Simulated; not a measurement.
Theory: DFT PBE, scalar-relativistic, plane waves, PAW. Settings: cutoff 420 eV, Γ-centred meshes spaced at most about 0.3 Å⁻¹, and about 0.25 Å⁻¹ or finer for metals (2π included), Gaussian smearing. Spin is collinear.

Temperature and zero-point effects are left out.

Two relaxed structures of HfZrS3:

A. (parallel moments up to 1.4 μB)

```
Hf Zr S
1.0
     4.85996    0.00000    0.00000
     0.00000    4.85996    0.00000
     0.00000    0.00000    4.85996
Hf Zr S
1 1 3
Direct
  0.00000 0.00000 0.00000
  0.50000 0.50000 0.50000
  0.50000 0.00000 0.00000
  0.00000 0.50000 0.00000
  0.00000 0.00000 0.50000
```

B. (parallel moments up to 1.1 μB)

```
Zr Hf S
1.0
     4.87855    0.00000    0.00000
     0.00000    4.87855    0.00000
     0.00000    0.00000    4.87855
Zr Hf S
1 1 3
Direct
  0.50000 0.50000 0.50000
  0.00000 0.00000 0.00000
  0.00000 0.50000 0.50000
  0.50000 0.50000 0.00000
  0.50000 0.00000 0.50000
```

Problem. Which placement of the atoms is lower in energy, and by how much?

Solution. A is lower, by 222 meV/atom. The two share one framework of sites and differ in which element sits where. A has the cubic perovskite type, space group Pm-3m (No. 221), 23.0 Å³/atom and no gap on its mesh; B has the cubic perovskite type, space group Pm-3m (No. 221), 23.2 Å³/atom and no gap. Counting S atoms around Hf and Zr (those within 1.25 times the shortest such distance or 1.15 times the sum of covalent radii; the shortest distance is added where it is long for a bond), A has Hf 6, Zr 12 from 3.4 Å and B has Hf 12 from 3.4 Å, Zr 6. Both come from invented guesses. The lowest form computed isn't among them: it has space group R3m (No. 160), 27.0 Å³/atom and lies 0.42 eV/atom below the best shown.

These runs have no spin–orbit coupling, which can matter for Hf. Another magnetic order may lie lower.
